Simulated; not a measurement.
**Pressure against volume in HoPt₂**

The cell was reached from a generator's guess, though it ends in a space group that the part of the Crystallography Open Database at hand lists for this formula.

Method: DFT PBE, scalar-relativistic, plane waves, PAW, and for the lanthanide a 4f-in-core norm-conserving potential. Cutoff 690 eV, Γ-centred 8×8×8 mesh (6-atom cell), Gaussian smearing of 0.10 eV, no spin polarisation.

```cif
data_structure
_symmetry_space_group_name_H-M 'Fd-3m:1'
_symmetry_Int_Tables_number 227
_cell_length_a 7.6654
_cell_length_b 7.6654
_cell_length_c 7.6654
_cell_angle_alpha 90.000
_cell_angle_beta 90.000
_cell_angle_gamma 90.000
_cell_volume 450.40
loop_
_atom_site_label
_atom_site_type_symbol
_atom_site_symmetry_multiplicity
_atom_site_Wyckoff_symbol
_atom_site_fract_x
_atom_site_fract_y
_atom_site_fract_z
_atom_site_occupancy
Ho1 Ho 8 b 0.00000 0.00000 0.50000 1
Pt1 Pt 16 c 0.12500 0.12500 0.12500 1
```

The cell was set to several volumes, with shape and atoms relaxed at each where symmetry leaves them free. Pressure is positive in compression, and energies count from the lowest row. No row has a gap on its mesh.

```csv
row,V (Å³/atom),P (GPa),ΔE (meV/atom)
1,16.515,29.37,181.8
2,17.078,?,?
3,17.641,12.09,39.8
4,18.204,5.51,9.3
5,18.767,0.00,0.0
6,19.330,-4.62,8.4
7,19.893,-8.47,31.7
8,20.643,-12.63,81.5
```

Question: Find B = −V·ΔP/ΔV from rows 4 and 6 and from rows 1 and 3, and from the two its slope B′ and its value B0 at zero pressure.

Answer: Rows 4 and 6 give −(18.204 + 19.330)/2 × (-4.62 − (5.51))/(19.330 − 18.204) = 168.8 GPa at a mean pressure of 0.44 GPa. Rows 1 and 3 give −(16.515 + 17.641)/2 × (12.09 − (29.37))/(17.641 − 16.515) = 262.1 GPa at a mean pressure of 20.73 GPa. So B′ = (262.1 − 168.8)/(20.73 − (0.44)) = 4.60 and B0 = 168.8 − 4.60 × (0.44) = 166.8 GPa. A third-order Birch–Murnaghan fit to all the energies gives B0 = 167.7 GPa and B′ = 4.9.

Question: Estimate the pressure and energy of row 2.

Answer: From row 5, V0 = 18.767 × (1 + (0.00)/166.8) = 18.767 Å³/atom. Murnaghan's form P = (B0/B′)·[(V0/V)^B′ − 1] gives (166.8/4.60) × [(18.767/17.078)^4.60 − 1] = 19.69 GPa; the computed pressure is 19.96 GPa, so the estimate is off by -0.27 GPa. The work of compression from row 3, with the mean of the two pressures, gives ΔE = 39.8 + (19.69 + 12.09)/2 × (17.641 − 17.078)/160.2 × 1000 = 95.6 meV/atom (1 eV/Å³ = 160.2 GPa); the computed value is 95.7 meV/atom.

Spin–orbit coupling, which can matter for Pt, is left out. All volumes keep the k mesh of the relaxed cell. Symmetry constrained the relaxation, so the result can be a saddle point.

The lanthanide is trivalent by construction, without f bands, f moments or other valences.

Wall-clock times with 6 atoms in the input, where recorded: PBE single point (7 runs), 15 to 20 s each; PBE cell relaxation (2 runs), 19 to 68 s each. They ran on one thread of Arm Neoverse V2. Launch command: `dft run input.yaml --threads 1 --pin off --max-ram 2816MiB --backend cpu --events-out ev --progress --plain --runs-dir out`. Each time covers all that its run computed. The hosts were shared, and the program was a development build.
